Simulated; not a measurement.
All numbers below come from DFT PBE, scalar-relativistic, plane waves, PAW. All cells share a 420 eV cutoff and Γ-centred k meshes spaced at most about 0.3 Å⁻¹ (about 0.25 or finer for metals, 2π included). No spin polarisation in the final relaxations.

All energies are static (0 K, no zero-point motion). All come from trial cells, and lower structures may exist.

Question: Order these relaxed structures of Be₂CdTe₃ by energy, lowest first, with the energy over the lowest of them.
A.

```
Be Cd Te
1.0
     5.42321    0.00000    0.00000
    -2.71161    4.69664    0.00000
     0.00000    0.00000    5.59077
Be Cd Te
2 1 3
Direct
  0.33333 0.66667 0.50000
  0.66667 0.33333 0.50000
  0.00000 0.00000 0.50000
  0.33333 0.66667 0.00000
  0.66667 0.33333 0.00000
  0.00000 0.00000 0.00000
```

B.

```
Be Cd Te
1.0
     4.58196    2.64539    2.39576
    -4.58196    2.64539    2.39576
     0.00000   -5.29079    2.39576
Be Cd Te
2 1 3
Direct
  0.35496 0.35496 0.35496
  0.64504 0.64504 0.64504
  0.00000 0.00000 0.00000
  0.50000 0.00000 0.00000
  0.00000 0.00000 0.50000
  0.00000 0.50000 0.00000
```

C.

```
Be Cd Te
1.0
     1.97145  -12.30969    0.00000
     1.97145   12.30969    0.00000
     0.00000    0.00000    4.02267
Be Cd Te
2 1 3
Direct
  0.28368 0.71632 0.50000
  0.71632 0.28368 0.50000
  0.00000 0.00000 0.00000
  0.50000 0.50000 0.50000
  0.33067 0.66933 0.00000
  0.66933 0.33067 0.00000
```

D.

```
Be Cd Te
1.0
     7.36539    0.00000    0.00000
    -3.68270    6.37862    0.00000
     0.00000    0.00000    3.24490
Be Cd Te
2 1 3
Direct
  0.33333 0.66667 0.50000
  0.66667 0.33333 0.50000
  0.00000 0.00000 0.50000
  0.50000 0.50000 0.00000
  0.50000 0.00000 0.00000
  0.00000 0.50000 0.00000
```

Answer: C (0 meV/atom), D (101 meV/atom), B (345 meV/atom), A (437 meV/atom). Forms: C Cmmm; D P6/mmm; B R-3m; A P6/mmm. Counting Te atoms around Be and Cd (those within 1.25 times the shortest such distance or 1.15 times the sum of covalent radii, 1.27 where that leaves under three; the shortest distance is added where it exceeds 1.18 times the sum of covalent radii): C has Be 2, Cd 4; D has Be 6, Cd 12 from 4.0 Å; B has Be 3 from 3.0 Å, Cd 6; A has Be 2 from 2.8 Å, Cd 2. Even the lowest lies +0.27 eV/atom against the elements.

Weakly bound directions are ill-defined at this level, which has no dispersion term (Cmmm), and this can change margins and order among such cells. These runs have no spin–orbit coupling, which can matter for Te. Cells relaxed within their symmetry can be saddle points. Some structure types and database cells were kept out of the candidates from the start, so a known form may be missing.

Cost: 4 of the runs behind this (PBE cell relaxation; inputs of 6 atoms) needed 65 s to 18 min of wall time each, on one thread of Arm Neoverse V2. Launch command: `dft run input.yaml --threads 1 --pin off --max-ram 2560MiB --backend cpu --events-out ev --progress --plain --runs-dir out`. The hosts were shared, so the times are rough. The program was a development build.
